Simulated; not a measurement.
The calculation used DFT PBE, scalar-relativistic, plane waves, PAW. All cells share a 420 eV cutoff and Γ-centred k meshes spaced about 0.3 Å⁻¹ or finer (0.25 for metals, 2π included). No spin polarisation.

These are static total energies at zero pressure.

Two forms of Hf4N2O were relaxed alike.

A.

```
CELL_PARAMETERS angstrom
-2.28615 2.28615 4.47346
2.28615 -2.28615 4.47346
2.28615 2.28615 -4.47346
ATOMIC_POSITIONS crystal
Hf 0.74209 0.74209 0.00000
Hf 0.25791 0.25791 0.00000
Hf 0.50000 0.00000 0.50000
Hf 0.00000 0.50000 0.50000
N 0.25000 0.75000 0.50000
N 0.75000 0.25000 0.50000
O 0.00000 0.00000 0.00000
```

B.

```
CELL_PARAMETERS angstrom
4.58779 0.00000 0.00000
0.00000 4.58779 0.00000
0.00000 0.00000 4.46188
ATOMIC_POSITIONS crystal
Hf 0.00000 0.00000 0.00000
Hf 0.50000 0.50000 0.00000
Hf 0.00000 0.50000 0.50000
Hf 0.50000 0.00000 0.50000
N 0.00000 0.50000 0.00000
N 0.50000 0.00000 0.00000
O 0.00000 0.00000 0.50000
```

**Question.** Which form is favoured at zero pressure, and by what margin per atom?

**Answer.** A is lower, by 42 meV/atom. A has space group I4/mmm (No. 139), 13.4 Å³/atom and no gap on its mesh; B has space group P4/mmm (No. 123), 13.4 Å³/atom and no gap. Counting N or O atoms around Hf (for each partner element, those within 1.25 times its shortest distance or 1.15 times the sum of covalent radii, where it is the nearest in units of that sum or under 1.3; a slash parts the counts of unlike sites), A has Hf 4/5 and B has Hf 4/6. Both come from trial cells of a structure search, whose lowest cell (P-3m1, 13.5 Å³/atom) lies 21 meV/atom below the lower of the two.

Spin–orbit coupling, which can matter for Hf, is left out. Cells relaxed within their symmetry can be saddle points. Some types were kept out of the candidates beforehand, so the set may lack a known form.

Run times: 3 of the runs behind this (PBE cell relaxation; inputs of 7 atoms) took 3.1 to 4.5 min of wall time each, on one thread of Arm Neoverse V1. Launch command: `dft run input.yaml --threads 1 --pin off --max-ram 2560MiB --backend cpu --events-out ev --progress --plain --runs-dir out`. The hosts were shared, so the times are rough. The program was a development build.
